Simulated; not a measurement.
## Cd2SeO (ordering on zincblende) by several functionals

All numbers come from a PAW code. Values at 0 K without nuclear motion; no magnetic order is allowed, and the phase may be a hypothetical one.

Cd2SeO as one 4-atom ordering (R3m) on the zincblende lattice, relaxed with r2SCAN. O has 4 Cd at 2.17–2.32 Å; Se has 4 Cd at 2.58–2.64 Å; Cd has 3 O at 2.32 Å and 1 Se at 2.64 Å; Cd has 1 O at 2.17 Å and 3 Se at 2.58 Å.

Space group R3m:H (No. 160). a = 3.915 Å, b = 3.915 Å, c = 19.782 Å, α = 90.00°, β = 90.00°, γ = 120.00°
```tsv
atom	site	symmetry	x	y	z
O	3a	3m	0.0000	0.0000	0.0013
Se	3a	3m	0.3333	0.6667	0.1620
Cd	3a	3m	0.3333	0.6667	0.0287
Cd	3a	3m	0.6667	0.3333	0.2248
```

Relaxed lattice by functional, symmetry kept:
```tsv
functional	k mesh	a (Å)	c (Å)	volume (Å³/atom)
PBE	8×8×8	3.964	20.005	22.68
r2SCAN	8×8×8	3.915	19.782	21.88
```

On this one geometry the levels give:

| level | k mesh | gap (eV) | kind | edges | least direct gap (eV) | rough cost |
| --- | --- | --- | --- | --- | --- | --- |
| PBE | 8×8×8 | none (overlap 0.11) | – | – | – | 29 core-seconds |
| PBE+SOC | 8×8×8 | none (overlap 0.11) | – | – | – | 2.7 core-minutes |
| r2SCAN | 8×8×8 | none (overlap 0.02) | – | – | – | 60 core-seconds |

All runs use a smearing of 0.02 eV.
Wave cutoffs: 420 eV, 500 eV (r2SCAN).
Points off the special ones are mesh points or PBE's searched band edges, reused at the other levels.
Costs come from shared machines and give only the order; PBE's includes the band path. The runs had 2 threads of Intel(R) Xeon(R) Platinum 8259CL CPU @ 2.50GHz (Skylake/Cascade Lake), with other jobs on the host.

With r2SCAN the bands overlap by 0.02 eV (counted from 1, band 31 peaks at Γ and band 32 bottoms out at L–Γ (0.80 of the way from L)): no gap. With PBE+SOC the bands overlap by 0.11 eV (counted from 1, band 62 peaks at Γ–T (0.75 of the way from Γ) and band 63 bottoms out at L–Γ (0.80 of the way from L)): no gap.

No level opens a gap, but no hybrid is among them, and semilocal functionals can close a real gap.

Only the levels marked +SOC include spin-orbit coupling.

Overlapping bands make a metal at that level, for which these meshes are coarse; small forces, stresses and energy differences are uncertain. A small overlap in a semilocal functional can be an artefact that a hybrid or GW lifts.
